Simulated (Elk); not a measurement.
Band table of Rb (bcc type)

```
cell (Å)
  -2.8359 2.8359 2.8359
  2.8359 -2.8359 2.8359
  2.8359 2.8359 -2.8359
atom  nuclear charge  fractional position
  1  37.00  0.0000 0.0000 0.0000
```

The cell is held at a set volume and isn't relaxed, so it needn't be at zero pressure.

Computed with Elk 11.2.3 (with local patches); functional PBE, scalar-relativistic. Settings: a Γ-centred 10×10×10 k mesh, Fermi–Dirac smearing of 0.082 eV, R·Kmax = 7.5, lmax = 8, sphere radii Rb 2.60 bohr, no spin polarisation. Methods: all-electron APW+lo with Dirac cores.

Elk's basis wasn't converged run by run.

Path points, in fractions of the reciprocal vectors: Γ (0.000, 0.000, 0.000), H (0.500, -0.500, 0.500), N (0.000, 0.000, 0.500), P (0.250, 0.250, 0.250). The distance column jumps between branches of the path. Levels in eV from the Fermi level; bands 2 to 9, counted from the lowest band of the run. The gap is zero.

```
# k(1/Å) point b2 b3 b4 b5 b6 b7 b8 b9
0.000 Γ -12.95 -12.95 -12.95 -1.97 3.67 3.67 3.67 4.61
0.111 - -12.95 -12.95 -12.95 -1.91 3.61 3.61 3.71 4.36
0.222 - -12.96 -12.96 -12.96 -1.73 3.44 3.44 3.82 3.85
0.332 - -12.98 -12.96 -12.96 -1.45 3.27 3.27 3.30 4.00
0.443 - -12.99 -12.97 -12.97 -1.07 2.78 3.12 3.12 4.25
0.554 - -13.00 -12.98 -12.98 -0.60 2.33 3.04 3.04 4.43
0.665 - -13.01 -12.99 -12.99 -0.09 1.95 3.02 3.02 3.77
0.775 - -13.02 -13.00 -13.00 0.44 1.65 3.06 3.06 3.29
0.886 - -13.02 -13.01 -13.01 0.90 1.43 3.06 3.14 3.14
0.997 - -13.02 -13.02 -13.02 1.18 1.30 3.12 3.21 3.21
1.108 H -13.02 -13.02 -13.02 1.26 1.26 3.25 3.25 3.25
1.220 - -13.02 -13.02 -13.02 1.22 1.27 2.99 3.21 3.35
1.332 - -13.02 -13.01 -13.01 1.12 1.25 2.63 3.12 3.63
1.444 - -13.03 -13.01 -12.99 1.01 1.07 2.57 2.98 4.02
1.555 - -13.04 -13.00 -12.98 0.77 0.91 2.83 2.83 4.45
1.667 - -13.04 -12.99 -12.96 0.49 0.84 2.70 3.28 4.85
1.779 - -13.04 -12.98 -12.95 0.30 0.80 2.62 3.85 5.12
1.891 N -13.04 -12.98 -12.95 0.24 0.78 2.58 4.25 5.14
2.003 - -13.04 -12.98 -12.95 -0.10 1.13 2.62 4.31 4.88
2.115 - -13.03 -12.98 -12.95 -0.60 1.65 2.73 4.43 4.67
2.227 - -13.01 -12.97 -12.95 -1.06 2.19 2.90 4.46 4.53
2.339 - -12.99 -12.96 -12.95 -1.44 2.73 3.13 4.16 4.39
2.451 - -12.97 -12.96 -12.95 -1.73 3.25 3.38 3.89 4.34
2.563 - -12.95 -12.95 -12.95 -1.91 3.59 3.59 3.73 4.46
2.674 Γ -12.95 -12.95 -12.95 -1.97 3.67 3.67 3.67 4.61
2.787 - -12.96 -12.95 -12.95 -1.91 3.58 3.58 3.74 4.52
2.900 - -12.97 -12.95 -12.95 -1.72 3.28 3.28 3.91 4.47
3.013 - -12.99 -12.96 -12.96 -1.43 2.87 2.87 4.16 4.55
3.126 - -13.01 -12.96 -12.96 -1.04 2.46 2.46 4.34 4.71
3.239 - -13.02 -12.97 -12.97 -0.56 2.10 2.10 4.19 4.91
3.352 - -13.02 -12.97 -12.97 -0.01 1.80 1.80 3.67 5.10
3.465 - -13.02 -12.98 -12.98 0.57 1.56 1.56 3.08 5.24
3.577 - -13.00 -12.99 -12.99 1.11 1.37 1.37 2.65 5.32
3.634 P -13.00 -13.00 -13.00 1.30 1.30 1.30 2.58 5.33
3.690 - -13.00 -13.00 -12.99 1.24 1.24 1.37 2.66 5.32
3.803 - -13.01 -13.01 -12.97 1.15 1.15 1.31 3.14 5.19
3.916 - -13.01 -13.01 -12.96 1.11 1.11 1.24 3.75 4.91
4.029 - -13.02 -13.02 -12.96 1.10 1.10 1.31 4.32 4.53
4.142 - -13.02 -13.02 -12.97 1.12 1.12 1.53 4.12 4.12
4.255 - -13.02 -13.02 -12.99 1.16 1.16 1.90 3.76 3.76
4.367 - -13.02 -13.02 -13.00 1.21 1.21 2.40 3.48 3.48
4.480 - -13.02 -13.02 -13.01 1.25 1.25 2.94 3.31 3.31
4.593 H -13.02 -13.02 -13.02 1.26 1.26 3.25 3.25 3.25
5.553 P -13.00 -13.00 -13.00 1.30 1.30 1.30 2.58 5.33
5.608 - -13.00 -13.00 -12.99 1.19 1.24 1.42 2.65 5.31
5.719 - -13.02 -12.99 -12.98 0.95 1.02 1.70 3.08 5.20
5.830 - -13.03 -12.99 -12.96 0.62 0.90 2.01 3.64 5.12
5.940 - -13.04 -12.99 -12.96 0.38 0.82 2.33 4.07 5.24
6.051 - -13.04 -12.98 -12.95 0.26 0.79 2.55 4.23 5.19
6.106 N -13.04 -12.98 -12.95 0.24 0.78 2.58 4.25 5.14
```

Time and hardware: the Elk run behind this took 14 s (wall time) on one thread of Arm Neoverse V2. Launch command: `OMP_NUM_THREADS=1 elk`. The host was shared, so the time is rough.
